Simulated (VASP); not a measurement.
Input of a VASP 6.6.1 run:

Contents of INCAR:

```
SYSTEM = Zn12Cu
PREC = Accurate
ENCUT = 520
EDIFF = 1E-6
ISMEAR = -1
SIGMA = 0.15
LREAL = .False.
LASPH = .True.
NELM = 100
ALGO = Fast
ISIF = 2
LWAVE = .False.
LCHARG = .False.
GGA = PE
IBRION = 2
NSW = 45
EDIFFG = -0.08
```

File KPOINTS:

```
Automatic mesh
0
Gamma
  2 2 2
  0 0 0
```

Contents of POSCAR:

```
Zn12Cu
1.0
    5.3200000000      0.0000000000      0.0000000000
   -3.9900000000      6.9108830000      0.0000000000
    0.0000000000      0.0000000000      4.9369600000
Zn Cu
12 1
Direct
    0.0000000000      0.0000000000      0.0000000000
    0.1666667000      0.2222222000      0.5000000000
    0.0000000000      0.3333333000      0.0000000000
    0.1666667000      0.5555556000      0.5000000000
    0.0000000000      0.6666667000      0.0000000000
    0.1666667000      0.8888889000      0.5000000000
    0.5000000000      0.0000000000      0.0000000000
    0.6666667000      0.2222222000      0.5000000000
    0.5000000000      0.3333333000      0.0000000000
    0.6666667000      0.5555556000      0.5000000000
    0.5000000000      0.6666667000      0.0000000000
    0.6666667000      0.8888889000      0.5000000000
    0.3354419000      0.1104652000      0.2531841000
```

Potentials or basis: VASP PAW PBE potentials, release 64 (Zn, Cu).

Command:

```console
$ cat potpaw_PBE.64/Zn/POTCAR potpaw_PBE.64/Cu/POTCAR > POTCAR
$ mpirun -np 1 vasp_std > vasp.out
```

Q: What does it give for the energy gained by relaxing?

A: 440.6 meV/atom.

Q: What does it give for the band gap on the k mesh?

A: None (metal or under the smearing width).

Stress tensor (GPa, compression positive):
```
 6.40  5.09  0.49
 5.09  9.07  0.82
 0.49  0.82 15.35
```

Caveat: the k mesh is coarse (spacing up to 0.68 Å⁻¹), so the values aren't converged.

Timing: the PBE relaxation behind this (13 atoms in its input) took 36 min on one MPI rank of Intel Xeon 6975P-C (Granite Rapids). The host was shared with other jobs.
